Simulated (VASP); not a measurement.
# GaP: convergence, bands with their orbital characters

GaP, F-43m (no. 216), 2 atoms in the cell. PBE, spin-orbit coupling, projected bands; PAW potentials Ga_d, P (PBE set). VASP 6.6.1.

Wanted: smallest gap over path and mesh within 0.01 eV; orbital make-up of the valence top within 0.02; orbital make-up of the conduction bottom within 0.02.

POSCAR:
```
GaP
1.0
    0.0000000000      2.7252500000      2.7252500000
    2.7252500000      0.0000000000      2.7252500000
    2.7252500000      2.7252500000      0.0000000000
Ga P
1 1
Direct
    0.0000000000      0.0000000000      0.0000000000
    0.7500000000      0.7500000000      0.7500000000
```

The series start from Cutoff ENCUT (eV): 500; k mesh: 7 × 7 × 7; PREC: Accurate; Solver at the extra k points: default. Each series keeps the choices made before it, and each single choice may use up half of a tolerance.

## Cutoff ENCUT (eV)

| Cutoff ENCUT (eV) | Smallest gap over path and mesh (eV) | Orbital make-up of the valence top, largest deviation | Orbital make-up of the conduction bottom, largest deviation | Time (s) |
|---|---|---|---|---|
| 300 | 1.565 | 0.003 | 0.000 | 25 |
| 400 | 1.563 | 0.003 | 0.000 | 64 |
| 500 | 1.563 | 0.003 | 0.000 | 58 |
| 700 (reference) | 1.563 | 0.000 | 0.000 | 197 |

Chosen: 300, the loosest value from which every tighter one stays within half of the tolerance.

## k mesh

| k mesh | Smallest gap over path and mesh (eV) | Orbital make-up of the valence top, largest deviation | Orbital make-up of the conduction bottom, largest deviation | Time (s) |
|---|---|---|---|---|
| 3 × 3 × 3 | 1.509 | 0.004 | 0.013 | 22 |
| 5 × 5 × 5 | 1.563 | 0.002 | 0.003 | 21 |
| 7 × 7 × 7 | 1.565 | 0.000 | 0.000 | 25 |
| 9 × 9 × 9 | 1.573 | 0.000 | 0.000 | 32 |
| 12 × 12 × 12 (reference) | 1.569 | 0.000 | 0.000 | 41 |

Chosen: 7 × 7 × 7.

## PREC

| PREC | Smallest gap over path and mesh (eV) | Orbital make-up of the valence top, largest deviation | Orbital make-up of the conduction bottom, largest deviation | Time (s) |
|---|---|---|---|---|
| Accurate | 1.565 | 0.000 | 0.000 | 25 |
| Normal | 1.565 | 0.003 | 0.000 | 11 |
| Single | 1.566 | 0.001 | 0.000 | 27 |

Chosen: Normal, the fastest of those that stay within half of the tolerance.

## Solver at the extra k points

| Solver at the extra k points | Smallest gap over path and mesh (eV) | Orbital make-up of the valence top, largest deviation | Orbital make-up of the conduction bottom, largest deviation | Time (s) |
|---|---|---|---|---|
| default | 1.565 | 0.000 | 0.000 | 11 |
| KPOINTS_OPT_MODE 2 | 1.565 | 0.000 | 0.000 | 69 |
| KPOINTS_OPT_NKBATCH 4 | 1.565 | 0.000 | 0.000 | 12 |

Chosen: default; no other choice that stays within half of the tolerance saves 30 % of the time.

## All choices together

| Input | Smallest gap over path and mesh (eV) | Orbital make-up of the valence top, largest deviation | Orbital make-up of the conduction bottom, largest deviation | Time (s) |
|---|---|---|---|---|
| program defaults, k points 0.5 per Å apart (naive) | 1.544 | 0.003 | 0.006 | 7.3 |
| chosen settings | 1.565 | 0.002 | 0.000 | 11 |
| reference settings throughout | 1.566 | 0.000 | 0.000 | 189 |

The tolerance is met.

## The input

INCAR:
```
SYSTEM = GaP
ALGO = Normal ; EDIFF = 1E-6
ENCUT = 300 ; GGA = PE
GGA_COMPAT = .FALSE. ; ISMEAR = 0
KPAR = 2 ; LASPH = .TRUE.
LCHARG = .FALSE. ; LORBIT = 11
LREAL = .FALSE. ; LSORBIT = .TRUE.
LWAVE = .FALSE. ; MAGMOM = 6*0
NBANDS = 30 ; NELM = 120
PREC = Normal ; SIGMA = 0.02
```

KPOINTS:
```
Automatic mesh
0
Gamma
  7 7 7
  0 0 0
```

KPOINTS_OPT:
```
path GXWKGLUWLK,UX
10
line-mode
reciprocal
 0.0000000000  0.0000000000  0.0000000000  G
 0.5000000000  0.0000000000  0.5000000000  X

 0.5000000000  0.0000000000  0.5000000000  X
 0.5000000000  0.2500000000  0.7500000000  W

 0.5000000000  0.2500000000  0.7500000000  W
 0.3750000000  0.3750000000  0.7500000000  K

 0.3750000000  0.3750000000  0.7500000000  K
 0.0000000000  0.0000000000  0.0000000000  G

 0.0000000000  0.0000000000  0.0000000000  G
 0.5000000000  0.5000000000  0.5000000000  L

 0.5000000000  0.5000000000  0.5000000000  L
 0.6250000000  0.2500000000  0.6250000000  U

 0.6250000000  0.2500000000  0.6250000000  U
 0.5000000000  0.2500000000  0.7500000000  W

 0.5000000000  0.2500000000  0.7500000000  W
 0.5000000000  0.5000000000  0.5000000000  L

 0.5000000000  0.5000000000  0.5000000000  L
 0.3750000000  0.3750000000  0.7500000000  K

 0.6250000000  0.2500000000  0.6250000000  U
 0.5000000000  0.0000000000  0.5000000000  X
```

Commands:
```
cat potpaw_PBE.64/Ga_d/POTCAR potpaw_PBE.64/P/POTCAR > POTCAR
mpirun -np 2 vasp_ncl > vasp.out
```

The chosen input took VASP 6.6.1 11 s on 2 cores (Intel Xeon 6975P-C (Granite Rapids)), a shared host.

## An input that fails: the extra k points are switched off

It ends without the result that was asked for.

Changes against the starting input:
```
+ LKPOINTS_OPT = False
```
